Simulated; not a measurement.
# How far is PAW off for BaO?

```
Ba O
1.0
     4.32720    0.00000    0.00000
    -2.16360    3.74747    0.00000
     0.00000    0.00000    6.49539
Ba O
2 2
Direct
  0.33333 0.66667 0.98884
  0.66667 0.33333 0.48884
  0.33333 0.66667 0.38716
  0.66667 0.33333 0.88716
```

Atom numbers follow the list: Ba1, Ba2, O3, O4.

The structure comes from a relaxation in the same program, started in the wurtzite type, and has space group P6_3mc. Whether it is a known phase or the ground state wasn't checked.

Spin–orbit coupling is left out, though it moves levels of the heavy atoms by tenths of an eV or more.

All numbers are computed: DFT, PBE, PAW with the program's default frozen-core files, scalar-relativistic; DFT, PBE, all-electron PAW with datasets made for the crystal, scalar-relativistic; DFT, PBE, all-electron LAPW, scalar-relativistic.

For PAW: a Γ-centred 10×10×6 k mesh, Fermi–Dirac smearing of 0.05 eV, cutoff 420 eV, no spin polarisation. The crystal-made all-electron datasets (AE datasets) take a cutoff of 280 eV at this cell. LAPW targets a basis error of 1 meV/atom. The runs share mesh, smearing and spin set-up. Plane-wave (PAW) pressures include the program's estimate of the Pulay term.

Stress and pressure are positive in compression.

Spin–orbit coupling is left out, which moves gradients at and beside heavy atoms by some per cent and at worst by a factor of two.

Levels count from the top of the valence band.

```csv
quantity,PAW,AE datasets,LAPW
pressure (GPa),0.01,0.01,0.02
stress xx (GPa),0.04,0.04,0.04
stress zz (GPa),-0.04,-0.03,-0.03
band gap (eV),2.136,2.137,2.137
highest filled level at H (eV),-0.465,-0.465,-0.465
lowest empty level at H (eV),3.781,3.781,3.782
highest filled level at M (eV),-0.230,-0.230,-0.231
lowest empty level at M (eV),3.531,3.530,3.531
highest filled level at L (eV),-0.560,-0.560,-0.560
lowest empty level at L (eV),3.953,3.954,3.954
field gradient Vzz at Ba1 (10²¹ V/m²),4.26,4.26,–
field gradient Vzz at O3 (10²¹ V/m²),0.51,0.51,–
```

PAW's pressure differs from the LAPW value by about 0.01 GPa or less.

Cost: 3 timed runs behind this (inputs of 4 atoms) needed 52 s to 2.9 min of wall time each, on one thread of Arm Neoverse V1. Launch command: `dft run input.yaml --threads 1 --pin off --max-ram 3072MiB --backend cpu --events-out ev --progress --plain --runs-dir out`. The hosts were shared, so the times are rough. The program was a development build.
